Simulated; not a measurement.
Vibrational response of Be2B

Computed with an electronic-structure code, DFT PBE, scalar-relativistic, plane waves, PAW. Plane waves to 420 eV; Γ-centred k mesh 20×20×20; Fermi-Dirac smearing of 0.15 eV. No spin polarisation. Phonons by linear response, acoustic sum rule imposed.

The cell, relaxed at this level:
```
Be B
1.0
    -1.61587    1.61587    2.28518
     1.61587   -1.61587    2.28518
     1.61587    1.61587   -2.28518
Be B
2 1
Direct
  0.75000 0.25000 0.50000
  0.25000 0.75000 0.50000
  0.00000 0.00000 0.00000
```

The cell was relaxed from a distorted copy of a database structure. In a metal, frequencies depend on the k mesh and the smearing, soft modes most.

**Question.** Is this structure stable against zone-centre distortions?

**Answer.** Yes, at Γ: no optical mode is imaginary. Strains and other wave vectors aren't tested by this run.

**Question.** List the optical modes at Γ (i marks imaginary ones).

**Answer.**
| frequency (THz) | degeneracy |
| --- | --- |
| 14.59 | 3 |
| 20.61 | 3 |

The PBE phonon run behind this took 2.4 min of wall time on one thread of Intel Xeon at 2.5 GHz (Skylake/Cascade Lake), with a peak memory of 1 GiB. The host was shared, and the program was a development build.
